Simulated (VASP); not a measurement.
Crystal: TiSnS4.

```xyz
6
Lattice="0.0000 3.9596 3.9596 3.9596 0.0000 3.9596 3.9596 3.9596 0.0000" Properties=species:S:1:pos:R:3 pbc="T T T"
Ti    1.9798    1.9798    1.9798
Sn    3.9596    3.9596    3.9596
S     6.9203    6.9203    6.9203
S     4.9584    4.9584    6.9203
S     4.9584    6.9203    4.9584
S     6.9203    4.9584    4.9584
```

The cell was built by a generator and needn't be a form met in nature.

```yaml
Program: VASP 6.6.1
Task: relaxation of cell and atoms
Functional: PBE
Potentials_or_basis: VASP PAW PBE potentials, release 64 (Ti_sv, Sn_d, S)
Cutoff: 520 eV
k_mesh: 3 × 3 × 3
Occupations: gaussian, width 0.15 eV
Spin: no spin polarisation
```

At the start: pressure -7.4 GPa; volume 20.69 Å³/atom.

Problem. Where does the relaxation end?

Solution. Over 5 steps the energy falls by 73.3 meV/atom and the volume is 18.03 Å³/atom (-12.9 %); space group F-43m (No. 216, to 0.05 Å).

Step by step:
| step | energy change (eV) | largest force (eV/Å) | pressure (GPa) | volume (Å³) |
| --- | --- | --- | --- | --- |
| 1 | 0.0000 | 0.1825 | -7.41 | 124.16 |
| 2 | -0.4305 | 0.1816 | 0.42 | 107.75 |
| 3 | -0.4306 | 0.1925 | -0.11 | 108.22 |
| 4 | -0.4363 | 0.1228 | -0.17 | 108.21 |
| 5 | -0.4397 | 0.0364 | -0.19 | 108.19 |

Final structure:
```xyz
6
Lattice="0.0000 3.7819 3.7819 3.7819 0.0000 3.7819 3.7819 3.7819 0.0000" Properties=species:S:1:pos:R:3 pbc="T T T"
Ti    1.8910    1.8910    1.8910
Sn    3.7819    3.7819    3.7819
S     6.6291    6.6291    6.6291
S     4.7167    4.7167    6.6291
S     4.7167    6.6291    4.7167
S     6.6291    4.7167    4.7167
```

Caveat: the k mesh is coarse (spacing up to 0.46 Å⁻¹), so the values aren't converged; the relaxation stopped at a loose force limit of 0.08 eV/Å, so its end isn't a converged minimum.

Time and hardware: the PBE cell relaxation behind this (6 atoms in its input) took 56 s (wall time) on one MPI rank of Intel Xeon Platinum 8488C (Sapphire Rapids). Launch command: `mpirun -np 1 vasp_std > vasp.out`. The host was shared with other jobs, which can slow a run.
